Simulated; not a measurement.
Method: DFT PBE, scalar-relativistic, plane waves, PAW. Cutoff 420 eV, Γ-centred meshes of about 0.25 Å⁻¹ or finer for metals and 0.3 Å⁻¹ for insulators (2π included), Gaussian smearing. No spin polarisation.

Relaxed structures of ScTaN2, with energies over the first row. Coordination counts N atoms around Sc and Ta (those within 1.25 times the shortest such distance or 1.15 times the sum of covalent radii).

```csv
#,form,sites,V (Å³/atom),coordination,ΔE (meV/atom)
1,R-3m,Sc 3b; Ta 3a; N 6c,10.9,"Sc 6, Ta 6",0
2,P4/mmm,"Sc 1a; Ta 1d; N 1b, 1c",10.9,"Sc 6, Ta 6",43
```

A further structure, relaxed alike:

Space group I4_1/amd:1 (No. 141). a = 4.424 Å, b = 4.424 Å, c = 8.894 Å, α = 90.00°, β = 90.00°, γ = 90.00°
```csv
atom,site,symmetry,x,y,z
Sc,4a,-4m2,0.0000,0.0000,0.0000
Ta,4b,-4m2,0.5000,0.0000,0.2500
N,8e,2mm.,0.5000,0.5000,0.2511
```

Task: Where does it fall in the ranking, and at what energy?

Result: It falls between rows 1 and 2, 15 meV/atom above row 1, with space group I4_1/amd (No. 141) and 10.9 Å³/atom. Counting N atoms around Sc and Ta, this cell and row 1 both have Sc 6, Ta 6. Sc is surrounded by 6 N at 2.21 Å, 8 Ta at 3.13–3.14 Å and 4 Sc at 3.14 Å; around Ta lie 6 N at 2.21–2.23 Å, 8 Sc at 3.13–3.14 Å and 4 Ta at 3.14 Å; around N lie 3 Sc at 2.21 Å and 3 Ta at 2.21–2.23 Å.

The k mesh leaves some 4 meV/atom of noise in the energy of each metallic cell. These runs have no spin–orbit coupling, which can matter for Ta. Trial moments fell under 0.15 μB along the way in R-3m, I4_1/amd and P4/mmm; another start might hold them. Row 1 has imaginary phonons (to 69i cm⁻¹ on its k mesh, which matters in a metal), so it may be a saddle point. A kick in its own cell came back all the same. With atoms moved at random, the further cell came back. Row 2 had no clear such test and can be a saddle point.

Wall-clock times, where recorded: PBE single point (4 runs, 4 to 8 atoms), 5.2 to 24 s each on one thread; PBE cell relaxation (3 runs, 4 to 8 atoms), 31 s to 1.7 min each on one thread; PBE phonon run, 28 min on 3 threads. They ran on Arm Neoverse V2. Launch command of the longest: `dft run input.yaml --threads 3 --pin off --max-ram 7680MiB --backend cpu --events-out ev --progress --plain --runs-dir out`. The times give a sense of scale, and aren't a controlled comparison. The hosts were shared, so the times are rough. The program was a development build.
